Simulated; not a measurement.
Input and steps of a relaxation of cell and atoms on CdSe on the sites of InSe (No. 12) (a PAW code, r2SCAN+rVV10). It starts from the PBEsol minimum.

```yaml
crystal:
  lattice:
    - [6.385160073, -1.9313734502, 1.3306045536]
    - [6.385160073, 1.9313734502, 1.3306045536]
    - [-0.7988375614, 0.0, 3.834818982]
  atoms:
    - { symbol: Cd, position: [0.1630554887, 0.1630554887, 1.250116622] }
    - { symbol: Cd, position: [0.8369445113, 0.8369445113, -0.250116622] }
    - { symbol: Se, position: [0.3719524894, 0.3719524894, 0.2499058956] }
    - { symbol: Se, position: [0.6280475106, 0.6280475106, 0.7500941044] }
kpoints:
  mp_grid: { grid: [6, 6, 6] }
hamiltonian:
  xc: r2scan
  dispersion: rvv10
scf:
  occupations: { method: fermi_dirac, width: 0.03 }
relax:
  f_tol: 0.01
  cell: {}
  max_steps: 120
```

The trajectory has 5 recorded frames, each with positions in Å and forces in eV/Å. The last, and any step after a large change of cell, is solved on a basis re-selected at its cell; pressure is positive in compression.

Step 1: energy 0.0 meV/atom from step 1, largest force component 0.126 eV/Å, pressure +0.64 GPa
```xyz
4
Lattice="6.3852 -1.9314 1.3306 6.3852 1.9314 1.3306 -0.7988 0.0000 3.8348" Properties=species:S:1:pos:R:3:forces:R:3 pbc="T T T"
Cd    1.0836    0.0000    5.2279   -0.1261    0.0000   -0.0268
Cd   10.8879    0.0000    1.2681    0.1261    0.0000    0.0268
Se    4.5503    0.0000    1.9482    0.0710    0.0000    0.0149
Se    7.4212    0.0000    4.5478   -0.0710    0.0000   -0.0149
```

Q: How does the relaxation go on, and where does it end?

A:
Step 2: energy 0.0 meV/atom from step 1, largest force component 0.100 eV/Å, pressure -0.95 GPa
```xyz
4
Lattice="6.3600 -1.9521 1.3254 6.3600 1.9521 1.3254 -0.8039 0.0000 3.8593" Properties=species:S:1:pos:R:3:forces:R:3 pbc="T T T"
Cd    1.0083    0.0000    5.2434    0.0855    0.0000    0.0178
Cd   10.9077    0.0000    1.2668   -0.0855    0.0000   -0.0178
Se    4.5294    0.0000    1.9509   -0.0998    0.0000   -0.0217
Se    7.3867    0.0000    4.5592    0.0998    0.0000    0.0217
```

Step 3: energy -1.4 meV/atom from step 1, largest force component 0.010 eV/Å, pressure -0.09 GPa
```xyz
4
Lattice="6.3515 -1.9399 1.3234 6.3515 1.9399 1.3234 -0.8020 0.0000 3.8497" Properties=species:S:1:pos:R:3:forces:R:3 pbc="T T T"
Cd    1.0264    0.0000    5.2350    0.0010    0.0000    0.0000
Cd   10.8746    0.0000    1.2615   -0.0010    0.0000    0.0000
Se    4.5227    0.0000    1.9464   -0.0103    0.0000   -0.0021
Se    7.3784    0.0000    4.5501    0.0103    0.0000    0.0021
```

Step 4: energy -1.5 meV/atom from step 1, largest force component 0.002 eV/Å, pressure 0.00 GPa
```xyz
4
Lattice="6.3394 -1.9394 1.3209 6.3394 1.9394 1.3209 -0.8019 0.0000 3.8490" Properties=species:S:1:pos:R:3:forces:R:3 pbc="T T T"
Cd    1.0191    0.0000    5.2325    0.0000    0.0000   -0.0001
Cd   10.8578    0.0000    1.2583    0.0000    0.0000    0.0001
Se    4.5139    0.0000    1.9446   -0.0020    0.0000   -0.0006
Se    7.3631    0.0000    4.5462    0.0020    0.0000    0.0006
```

Step 5: energy -1.5 meV/atom from step 1, largest force component 0.002 eV/Å, pressure 0.00 GPa
```xyz
4
Lattice="6.3394 -1.9394 1.3209 6.3394 1.9394 1.3209 -0.8019 0.0000 3.8490" Properties=species:S:1:pos:R:3:forces:R:3 pbc="T T T"
Cd    1.0191    0.0000    5.2325    0.0001    0.0000   -0.0001
Cd   10.8578    0.0000    1.2583   -0.0001    0.0000    0.0001
Se    4.5139    0.0000    1.9446   -0.0020    0.0000   -0.0006
Se    7.3631    0.0000    4.5462    0.0020    0.0000    0.0006
```

The walk took 4 steps and changed the volume by +0.1 %. The last SCF, on a fresh basis, lies 1.5 meV an atom below the first. At the end: space group Cmcm (No. 63), orthorhombic; conventional cell a = 3.879 Å, b = 12.951 Å, c = 3.932 Å, 24.69 Å³ an atom. Cd is surrounded by 5 Se at 2.75–2.79 Å; Se is surrounded by 5 Cd at 2.75–2.79 Å.

Run as `dft run input.yaml --threads 2 --pin off --max-ram 2211MiB --backend cpu --events-out ev --progress --plain --runs-dir out`.

Q: What wall time did it need on 2 threads of Intel(R) Xeon(R) Processor @ 2.50GHz (Skylake/Cascade Lake) (shared host), and what peak of host memory did it reach?

A: About 4 min, with a peak of 1.2 GiB.

All values are calculated for a non-magnetic cell, which may be hypothetical.
